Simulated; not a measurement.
A one-shot G0W0 calculation of an ordered 4-atom cell of InGaN2 on the wurtzite lattice (P3m1) with a PAW code, at the level G0W0@r2SCAN with 87 empty bands, a screening cutoff of 80 eV and a 9×9×4 mesh. The geometry is the r2SCAN minimum.

input.yaml:
```yaml
crystal:
  lattice:
    - [3.3593858867, 0.0, 0.0]
    - [-1.6796929434, 2.909313519, 0.0]
    - [0.0, 0.0, 5.5048038493]
  atoms:
    - { symbol: Ga, position: [0.3333333333, 0.6666666667, 0.0024208226] }
    - { symbol: In, position: [0.6666666667, 0.3333333333, 0.5002698727] }
    - { symbol: "N", position: [0.3333333333, 0.6666666667, 0.351695419] }
    - { symbol: "N", position: [0.6666666667, 0.3333333333, 0.8956138857] }
kpoints:
  mp_grid: { grid: [9, 9, 4] }
hamiltonian:
  xc: r2scan
scf:
  occupations: { method: fixed }
gw:
  n_empty_bands: 87
  ecut_chi: 80
  qp_bands: [v2, c2]
  qp_kpoints: band_edges
  screening: { model: contour_deformation }
```

It took 33 s on 1 × NVIDIA H100 80GB HBM3 with 2 threads of AMD EPYC 7R13 Processor (Zen 3) (shared host), load about 1.3 per core; peak host memory 1.5 GiB.

What the program printed (shortened):
```
Functional definition: r2SCAN
Crystal: 4 atoms, lattice volume = 53.801 Å³
Basis set: ecut = 500 eV, 1365 PW (Γ)
Bands: 22, of which v1, the nominal top of the filled ones, is band 18 counted from 1 (17 counted from 0)
Symmetry: 6 space group operations
Space group: P3m1 (ITA 156)
k-points: 43 of 324 (time reversal used)
preconditioner: auto → Resta (q_TF=auto, 2.552 Å⁻¹)  ε∞=4.4  [insulator: Δε(μ)=0.671 eV  ℏωp=30.4 eV]
SCF 1 converged in 7 iterations: F = -10172.881856 eV  dr2 = 5.51e-8
SCF converged after 7 iterations
Free energy (F): -10172.881856 eV
Fermi energy:    9.491533 eV
--- G₀W₀: contour deformation, 7 samples at zero and on the imaginary axis and 2 off it, 324 q-points, 87 empty bands' worth ---
    ik  band        ε_KS         Σx   Σc(E_QP)       V_xc       Z   E_QP_lin       E_QP  E_QP is
     0    17      9.4915   -22.9542     3.1158   -19.9556  0.7411     9.6079     9.6086  root
     0    18      9.4915   -22.9542     3.1158   -19.9556  0.7411     9.6079     9.6086  root
     0    19     10.1599   -11.3924    -2.9506   -14.8383  0.7813    10.6829    10.6551  root
     0    20     13.2974    -9.7062    -4.1138   -14.3799  0.7801    13.9052    13.8573  root ?
     1    17      9.3743   -22.8782     3.2014   -19.7731  0.7401     9.4702     9.4707  root
     1    18      9.3743   -22.8782     3.2014   -19.7731  0.7401     9.4702     9.4707  root
     1    19     11.4872   -12.4929    -2.8833   -15.9649  0.7682    12.1366    12.0759  root ?
     1    20     13.2795    -9.8700    -4.0927   -14.5450  0.7756    13.9202    13.8618  root ?
     2    17      9.2242   -22.7307     3.2931   -19.5125  0.7390     9.2988     9.2991  root
     2    18      9.2242   -22.7307     3.2931   -19.5125  0.7390     9.2988     9.2991  root
     2    19     12.4916   -10.8292    -3.7161   -15.1667  0.7670    13.2028    13.1131  root ?
     2    20     13.1145   -11.0028    -3.8598   -15.4856  0.7643    13.8291    13.7375  root ?
     3    17      9.1613   -22.6982     3.0886   -19.6835  0.7404     9.2350     9.2353  root
     3    18      9.3904   -22.9142     3.1671   -19.8473  0.7404     9.4900     9.4906  root
     3    19     11.1880   -12.8530    -2.6133   -16.0306  0.7676    11.8009    11.7524  root ?
     3    20     13.9146    -9.9901    -4.2259   -14.8225  0.7713    14.5967    14.5211  root ?
     4    17      9.0097   -22.5156     3.2138   -19.3452  0.7386     9.0530     9.0532  root
     4    18      9.2458   -22.7861     3.2422   -19.6207  0.7393     9.3223     9.3226  root
     4    19     12.0325   -12.3657    -3.1125   -16.0965  0.7630    12.7362    12.6508  root ?
     4    20     13.8494   -10.1159    -4.2192   -14.9549  0.7678    14.5581    14.4693  root ?
     5    17      8.6886   -22.1289     3.3322   -18.7881  0.7352     8.6799     8.6799  root
     5    18      9.0720   -22.6173     3.3287   -19.3404  0.7380     9.1237     9.1239  root
     5    19     12.9456   -11.0775    -3.7277   -15.5353  0.7571    13.7040    13.6756  root ?
     5    20     13.5768   -11.0401    -3.9079   -15.6796  0.7611    14.3343    14.3084  root ?
     6    17      8.9292   -22.4101     3.2201   -19.2196  0.7381     8.9588     8.9589  root
     6    18      9.2582   -22.8153     3.2368   -19.6569  0.7395     9.3363     9.3367  root
     6    19     11.9641   -12.2312    -3.1104   -15.9541  0.7640    12.6557    12.5766  root ?
     6    20     13.8732   -10.1705    -4.2116   -15.0036  0.7670    14.5855    14.4947  root ?
     7    17      8.8290   -22.4086     3.1841   -19.2530  0.7383     8.8575     8.8575  root
     7    18      9.1199   -22.7370     3.2664   -19.5315  0.7387     9.1807     9.1810  root
     7    19     12.3716   -11.5425    -3.4352   -15.5927  0.7617    13.0697    12.9867  root ?
     7    20     14.8707    -9.7153    -4.4939   -14.8295  0.7629    15.5812    15.4909  root ?
    11    17      8.1878   -21.6774     3.2871   -18.3323  0.7339     8.1297     8.1298  root
    11    18      8.8037   -22.4607     3.3454   -19.1392  0.7369     8.8276     8.8276  root
    11    19     13.3371   -10.3974    -3.9428   -14.9469  0.7621    14.0200    13.9437  root ?
    11    20     14.9844    -8.8313    -4.3727   -13.7067  0.7739    15.5184    15.4872  root
  […]
```

The points are ik 0 = (0, 0, 0) (Γ), ik 1 = (0, 0, 1/4), ik 2 = (0, 0, -1/2), ik 3 = (0, 0.111, 0), ik 4 = (0, 0.111, 1/4), ik 5 = (0, 0.111, -1/2), ik 6 = (0, 0.111, -1/4), ik 7 = (0, 0.222, 0), ik 11 = (0, 1/3, 0), ik 13 = (0, 1/3, -1/2), ik 14 = (0, 1/3, -1/4), ik 15 = (0, 0.444, 0); band 18 is the last filled one.

The quasiparticle gap on this mesh is 1.05 eV (direct at Γ), against 0.67 eV from r2SCAN: +0.38 eV. Renormalisation factors Z lie between 0.71 and 0.78. G0W0 here is at a finite number of bands, screening cutoff and k mesh, not at the basis limit.

The calculation is spin-unpolarised, and the structure need not be a phase that has been made.

The runs are scalar-relativistic, without spin-orbit coupling.

For so narrow a gap this mesh doesn't settle the screening, and the bands and cutoff are finite.

With a shallow d shell on the cation, G0W0 converges slowly in bands and cutoff, so these values are in doubt.
